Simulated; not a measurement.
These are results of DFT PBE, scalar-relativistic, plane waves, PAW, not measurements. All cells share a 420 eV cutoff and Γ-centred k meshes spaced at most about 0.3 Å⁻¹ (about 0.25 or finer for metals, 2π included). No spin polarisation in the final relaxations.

These are static total energies at zero pressure.

Compare these two cells of La₂Se₃, each relaxed at this level.

A.

```xyz
5
Lattice="5.6177 0.0000 0.0000 0.0000 5.6177 0.0000 0.0000 0.0000 5.6177" Properties=species:S:1:pos:R:3 pbc="T T T"
La    2.8088    2.8088    2.8088
La    0.0000    0.0000    0.0000
Se    0.0000    2.8088    0.0000
Se    0.0000    0.0000    2.8088
Se    2.8088    0.0000    0.0000
```

B.

```xyz
5
Lattice="5.4011 0.0000 0.0000 0.0000 5.4011 0.0000 0.0000 0.0000 5.1884" Properties=species:S:1:pos:R:3 pbc="T T T"
La    0.0000    2.7006    2.5942
La    2.7006    0.0000    2.5942
Se    0.0000    0.0000    3.9271
Se    0.0000    0.0000    1.2613
Se    2.7006    2.7006    0.0000
```

Task: Which would you expect to be lower, and how large is the difference?

Result: They are level within the accuracy (6 meV/atom apart, with B the lower in these runs). A has space group Pm-3m (No. 221), 35.5 Å³/atom and a gap of 0.36 eV on its mesh; B has space group P4/mmm (No. 123), 30.3 Å³/atom and no gap. Counting Se atoms around La (those within 1.25 times the shortest such distance or 1.15 times the sum of covalent radii, 1.27 where that leaves under three; a plus sign parts nearer from farther groups; the shortest distance is added where it exceeds 1.18 times the sum of covalent radii; a slash parts the counts of unlike sites), A has La 6/12 from 4.0 Å and B has La 4+4. B holds Se–Se chains (shortest 2.52 Å); in A the shortest Se–Se distance is 3.97 Å. In A, La on its first site is surrounded by 12 Se at 3.97 Å; La on its second site is surrounded by 6 Se at 2.81 Å; Se is surrounded by 2 La at 2.81 Å, 4 La at 3.97 Å and 8 Se at 3.97 Å. In B, around La lie 4 Se at 3.01 Å and 4 Se at 3.74 Å; Se on a site of symmetry 4mm has 2 Se at 2.52–2.67 Å, 4 La at 3.01 Å and 4 Se at 4.02 Å; Se on a site of symmetry 4/mmm is surrounded by 8 La at 3.74 Å and 8 Se at 4.02 Å. Both come from invented guesses.

The k mesh leaves some 4 meV/atom of noise in the energy of each metallic cell. Kohn–Sham gaps at this level usually fall short of measured ones. Cells relaxed within their symmetry can be saddle points.

Time and hardware: of two of the runs behind this (PBE cell relaxation; inputs of 5 atoms), the shorter took 2.2 min of wall time and the longer 3.1 min, on one thread of Arm Neoverse V2 or Intel Xeon 6975P-C (Granite Rapids). Launch command: `dft run input.yaml --threads 1 --pin off --max-ram 2560MiB --backend cpu --events-out ev --progress --plain --runs-dir out`. The hosts were shared, and the program was a development build.
